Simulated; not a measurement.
Start of a relaxation of PtAuC6N6:

Space group Fm-3m (No. 225). a = 10.189 Å, b = 10.189 Å, c = 10.189 Å, α = 90.00°, β = 90.00°, γ = 90.00°
| atom | site | symmetry | x | y | z |
| --- | --- | --- | --- | --- | --- |
| Pt | 4a | m-3m | 0.0000 | 0.0000 | 0.0000 |
| C | 24e | 4m.m | 0.1881 | 0.0000 | 0.0000 |
| Au | 4b | m-3m | 0.5000 | 0.0000 | 0.0000 |
| N | 24e | 4m.m | 0.3030 | 0.0000 | 0.0000 |

Level of theory: DFT PBE, scalar-relativistic, plane waves, PAW. Cutoff 420 eV, Gaussian smearing, Γ-centred meshes. Cell and atoms relax first on a coarse mesh and then on a finer one. In between, the cell is made exact in the group found at 0.06 Å. In metals the finer mesh still leaves noise of several meV/atom or more. The steps can't lower the symmetry of their start. Collinear spin is switched on along the way, since trial moments persisted in a coarse test.

A guess keeps its type if space group and coordination stay and the shape of the cell changes little (axis ratios within about 15 %, angles within 6°); the volume may change.

Task: Does it keep its structure type, or change into something else?

Result: It keeps its type. The symmetry stays Fm-3m (No. 225). The volume per atom grows by 24.9 %, from 18.9 to 23.6 Å³. The shortest distance goes from 1.17 Å (C–N) to 1.16 Å (C–N). Counting neighbours within 15 % of an atom's shortest distance, the start has Au 6, C 1, N 1, Pt 6 and the end Au 6, C 1, N 1, Pt 6.

Energies over the elements count from the elements' standard structures at the same level (N₂ as a molecule), with no fitted energy shifts.

Task: At what energy does it end?

Result: +0.64 eV/atom. A positive value: parting into the elements would lower its energy.

The last run used collinear spin, a 6×6×6 mesh for its 14-atom cell and Gaussian smearing of 0.10 eV. Spin–orbit coupling, which can matter for Au and Pt, is left out. The reference form of C is held partly by dispersion forces, which this level lacks. The magnetic state reached may not be the lowest. A structure relaxed within its symmetry needn't be a true minimum.

Wall-clock times with 14 atoms in the input, where recorded: PBE single point, 26 s; PBE cell relaxation (2 runs), 2.4 to 3.1 min each. They ran on one thread of Intel Xeon Platinum 8259CL (Skylake/Cascade Lake). Launch command: `dft run input.yaml --threads 1 --pin off --max-ram 2560MiB --backend cpu --events-out ev --progress --plain --runs-dir out`. The times give a sense of scale, and aren't a controlled comparison. The hosts were shared, so the times are rough. The program was a development build.
